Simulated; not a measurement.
Structure search: one ScCoC₆N₆ candidate

The calculation used DFT PBE, scalar-relativistic, plane waves, PAW. Cutoff 420 eV, Gaussian smearing, Γ-centred meshes. Cell and atoms relax first on a coarse mesh and then on a converged one. In between, the cell is made exact in the group found at 0.06 Å. The steps can't lower the symmetry of their start. Collinear spin, starting moments Co 3.0 μB; they died out on the coarse mesh, so the last step has no spin.

A trial structure of ScCoC₆N₆ was built thus: cyanide-bridged rock-salt net of two metals, 0 guest cations a cell (Fm-3m, No. 225). Its size is a rough estimate.

```
Sc Co C N
1.0
     0.00000    5.19950    5.19950
     5.19950    0.00000    5.19950
     5.19950    5.19950    0.00000
Sc Co C N
1 1 6 6
Direct
  0.00000 0.00000 0.00000
  0.50000 0.50000 0.50000
  0.80556 0.19444 0.19444
  0.19444 0.80556 0.19444
  0.19444 0.19444 0.80556
  0.19444 0.80556 0.80556
  0.80556 0.19444 0.80556
  0.80556 0.80556 0.19444
  0.69305 0.30695 0.30695
  0.30695 0.69305 0.30695
  0.30695 0.30695 0.69305
  0.30695 0.69305 0.69305
  0.69305 0.30695 0.69305
  0.69305 0.69305 0.30695
```

The zero of energy is the elements' standard structures at the same level (N₂ as a molecule); no fitted shifts are applied.

Question: What does it relax into?

Answer: The symmetry stays Fm-3m (No. 225). The volume per atom grows by 9.5 %, from 20.1 to 22.0 Å³. The shortest distance goes from 1.17 Å (C–N) to 1.16 Å (C–N). The energy falls by about 0.28 eV/atom (the start's value is from the coarse mesh). Conventional cell: a = 10.718 Å. Sc is surrounded by 6 C at 2.32 Å; around Co lie 6 N at 1.87 Å; C has 1 N at 1.16 Å and 1 Sc at 2.32 Å; N is surrounded by 1 C at 1.16 Å and 1 Co at 1.87 Å.

```yaml
crystal:
  lattice:
    - [0.00000, 5.35900, 5.35900]
    - [5.35900, 0.00000, 5.35900]
    - [5.35900, 5.35900, 0.00000]
  atoms:
    - { symbol: Sc, position: [0.00000, 0.00000, 0.00000] }
    - { symbol: Co, position: [0.50000, 0.50000, 0.50000] }
    - { symbol: C, position: [0.78327, 0.21673, 0.21673] }
    - { symbol: C, position: [0.21673, 0.78327, 0.21673] }
    - { symbol: C, position: [0.21673, 0.21673, 0.78327] }
    - { symbol: C, position: [0.21673, 0.78327, 0.78327] }
    - { symbol: C, position: [0.78327, 0.21673, 0.78327] }
    - { symbol: C, position: [0.78327, 0.78327, 0.21673] }
    - { symbol: N, position: [0.67465, 0.32535, 0.32535] }
    - { symbol: N, position: [0.32535, 0.67465, 0.32535] }
    - { symbol: N, position: [0.32535, 0.32535, 0.67465] }
    - { symbol: N, position: [0.32535, 0.67465, 0.67465] }
    - { symbol: N, position: [0.67465, 0.32535, 0.67465] }
    - { symbol: N, position: [0.67465, 0.67465, 0.32535] }
```

Question: Give its energy and gap.

Answer: The formation energy is +0.246 eV/atom and the gap on the 4×4×4 mesh of the 14-atom cell is 2.81 eV.

The separate elements lie lower, so it is unstable against them.

The last run used Gaussian smearing of 0.02 eV. Kohn–Sham gaps at this level usually fall short of measured ones. The reference form of C is held partly by dispersion forces, which this level lacks. Trial moments died out on the coarse mesh, so the last step has no spin; another magnetic start might hold. A structure relaxed within its symmetry needn't be a true minimum. In all, the 3 runs took 110 s on 1 thread of Intel(R) Xeon(R) 6975P-C (Granite Rapids), with other jobs on the host.
